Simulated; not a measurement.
The calculation used DFT PBE, scalar-relativistic, plane waves, PAW. Cutoff 420 eV, Γ-centred meshes of about 0.25 Å⁻¹ or finer for metals and 0.3 Å⁻¹ for insulators (2π included), Gaussian smearing. No spin polarisation.

Structures of TePt2, relaxed with PBE:

A. Space group Pmma (No. 51), orthorhombic, a = 3.984 Å, b = 4.020 Å, c = 9.241 Å. Around Te lie 4 Pt at 2.60–2.67 Å; around Pt on its first site lie 2 Te at 2.67 Å and 8 Pt at 2.82–2.92 Å; around Pt on its second site lie 2 Te at 2.60 Å and 8 Pt at 2.83–3.00 Å.

B. Space group I4/mcm (No. 140), tetragonal, a = 5.441 Å, c = 8.049 Å. Around Te lie 8 Pt at 2.84 Å; around Pt lie 5 Pt at 2.74–2.83 Å and 4 Te at 2.84 Å.

C. Space group Pnma (No. 62), orthorhombic, a = 5.478 Å, b = 4.871 Å, c = 8.437 Å. Te has 8 Pt at 2.73–3.14 Å; around Pt on its first site lie 5 Te at 2.75–3.05 Å and 6 Pt at 2.86–2.98 Å; Pt on its second site is surrounded by 2 Te at 2.73 Å, 6 Pt at 2.76–2.89 Å and 1 Te at 3.14 Å.

With PBE the energies per atom relative to A are: B +131 meV, C +69 meV.

Question: What do the differences become with r2SCAN (500 eV) at these PBE geometries?

Answer: The order stays A < C < B.

```csv
cell,group,"coarse PBE screen (meV/atom, to 10)","PBE, fine mesh (meV/atom)",r2SCAN at the PBE cell (meV/atom),r2SCAN pressure (GPa),gap PBE (eV),gap r2SCAN (eV)
A,Pmma,0,0,0,-2.9,0.00,0.00
B,I4/mcm,150,131,156,-3.4,0.00,0.00
C,Pnma,60,69,101,-3.3,0.00,0.00
```

Energies count from A, gaps are read on the mesh, and pressure is positive in compression.

Weakly bound directions are ill-defined at this level, which has no dispersion term (Pmma), and this can change margins and order among such cells. These runs have no spin–orbit coupling, which can matter for Pt and Te. With atoms moved at random, A came back. B and C had no clear such test and can be saddle points.

Wall times, where recorded: r2SCAN single point (3 runs, 6 to 12 atoms), 39 s to 1.9 min each on one thread; PBE cell relaxation (3 runs, 6 to 12 atoms), 2.2 to 10 min each on one thread; PBE phonon run, 18 min on 3 threads. They ran on Intel Xeon at 2.7 GHz. Launch command of the longest: `dft run input.yaml --threads 3 --pin off --max-ram 7680MiB --backend cpu --events-out ev --progress --plain --runs-dir out`. Each time covers all that its run computed. The hosts were shared, and the program was a development build.
